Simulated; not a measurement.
Method: DFT PBE, scalar-relativistic, plane waves, PAW, and for the lanthanide a 4f-in-core norm-conserving potential. All cells share a 690 eV cutoff and Γ-centred k meshes spaced at most about 0.3 Å⁻¹ (about 0.25 or finer for metals, 2π included). No spin polarisation.

Temperature and zero-point effects are left out.

Question: Order these relaxed structures of TmSb2Cl2 by energy, lowest first, with the energy over the lowest of them.
A.

```
Tm Sb Cl
1.0
     4.37738    0.00000    0.00000
     0.00000    4.37738    0.00000
     0.00000    0.00000    7.01372
Tm Sb Cl
1 2 2
Direct
  0.00000 0.00000 0.00000
  0.50000 0.50000 0.20658
  0.50000 0.50000 0.79342
  0.00000 0.50000 0.50000
  0.50000 0.00000 0.50000
```

B.

```
Tm Sb Cl
1.0
     5.47429    0.00000    0.00000
    -2.73715    4.74088    0.00000
     0.00000    0.00000    6.97585
Tm Sb Cl
1 2 2
Direct
  0.00000 0.00000 0.50000
  0.66667 0.33333 0.56182
  0.33333 0.66667 0.43818
  0.66667 0.33333 0.19861
  0.33333 0.66667 0.80139
```

C.

```
Tm Sb Cl
1.0
     3.91016    0.00000    0.00000
    -1.95508    3.38630    0.00000
     0.00000    0.00000   12.89351
Tm Sb Cl
1 2 2
Direct
  0.00000 0.00000 0.00000
  0.33333 0.66667 0.56649
  0.66667 0.33333 0.43350
  0.33333 0.66667 0.11756
  0.66667 0.33333 0.88245
```

Answer: C (0 meV/atom), B (615 meV/atom), A (868 meV/atom). Forms: C P-3m1; B P-3m1; A P4/mmm. C holds Sb–Sb nets (shortest 2.83 Å); A holds Sb–Sb pairs (shortest 2.90 Å) (bonds between like non-metal atoms; other contacts aren't counted). All come from invented guesses.

No dispersion correction is applied, so the spacing and binding between layers, chains or molecules are poorly described (P-3m1 at 34.1 Å³/atom, P-3m1 at 36.2 Å³/atom), and this can change margins and order among such cells. Spin–orbit coupling, which can matter for Sb, is left out. In P-3m1 at 34.1 Å³/atom, P-3m1 at 36.2 Å³/atom, P4/mmm an odd number of valence electrons (the lanthanide is held trivalent, its 4f shell in the core) allows no gap without spin; another valence of the lanthanide, a larger cell or a magnetic state could open one. Cells relaxed within their symmetry can be saddle points. Some candidate types were left out of the draw beforehand, so a known form may be missing.

The lanthanide is trivalent by construction, without f bands, f moments or other valences.
